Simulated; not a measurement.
# LiSe3 polymorphs, one row open

All numbers below come from an electronic-structure code, DFT PBE, scalar-relativistic, plane waves, PAW. Settings: cutoff 420 eV, Γ-centred meshes spaced at most about 0.3 Å⁻¹, and about 0.25 Å⁻¹ or finer for metals (2π included), Gaussian smearing. No spin polarisation.

These are static total energies at zero pressure. Rows are sorted by volume; energies count from the lowest form computed. Coordination counts Se atoms around Li (those within 1.25 times the shortest such distance or 1.15 times the sum of covalent radii, 1.27 where that leaves under three; a plus sign parts nearer from farther groups; the shortest distance is added where it exceeds 1.18 times the sum of covalent radii).

| row | form | source | atoms | coordination | V (Å³/atom) | gap on mesh (eV) | ΔE (meV/atom) |
| --- | --- | --- | --- | --- | --- | --- | --- |
| 1 | Pm-3n | invented | 8 | Li 12 from 3.0 Å | 20.0 | 0 | 285 |
| 2 | P4/mmm | invented | 4 | Li 2+8 | 21.5 | 0 | 160 |
| 3 | R-3m | invented | 4 | Li 2 | 23.9 | 0 | ? |
| 4 | P-6m2 | invented | 4 | Li 6 | 25.4 | 0 | 70 |
| 5 | R-3m | invented | 4 | Li 6 | 28.1 | 0 | 0 |

The cell of row 3:

```yaml
crystal:
  lattice:
    - [2.47949, 1.43154, 4.49012]
    - [-2.47949, 1.43154, 4.49012]
    - [0.00000, -2.86307, 4.49012]
  atoms:
    - { symbol: Li, position: [0.00000, 0.00000, 0.00000] }
    - { symbol: Se, position: [0.81278, 0.81278, 0.81278] }
    - { symbol: Se, position: [0.18722, 0.18722, 0.18722] }
    - { symbol: Se, position: [0.50000, 0.50000, 0.50000] }
```

Q: How far above the lowest form does the open row lie?

A: 164 meV/atom, which puts it level, within the accuracy, with row 2 and below row 1. Counting Se atoms around Li, row 3 has Li 2 and the lowest form (row 5) has Li 6.

An observed structure of this formula, if there is one, may be missing.

The k mesh leaves some 4 meV/atom of noise in the energy of each metallic cell. In R-3m at 28.1 Å³/atom, P-6m2, P4/mmm, R-3m at 23.9 Å³/atom an odd number of electrons in the primitive cell allows no gap without spin; a larger cell or a magnetic state could open one. Cells relaxed within their symmetry can be saddle points. Some structure types and database cells were kept out of the candidates from the start, so a known form may be missing.
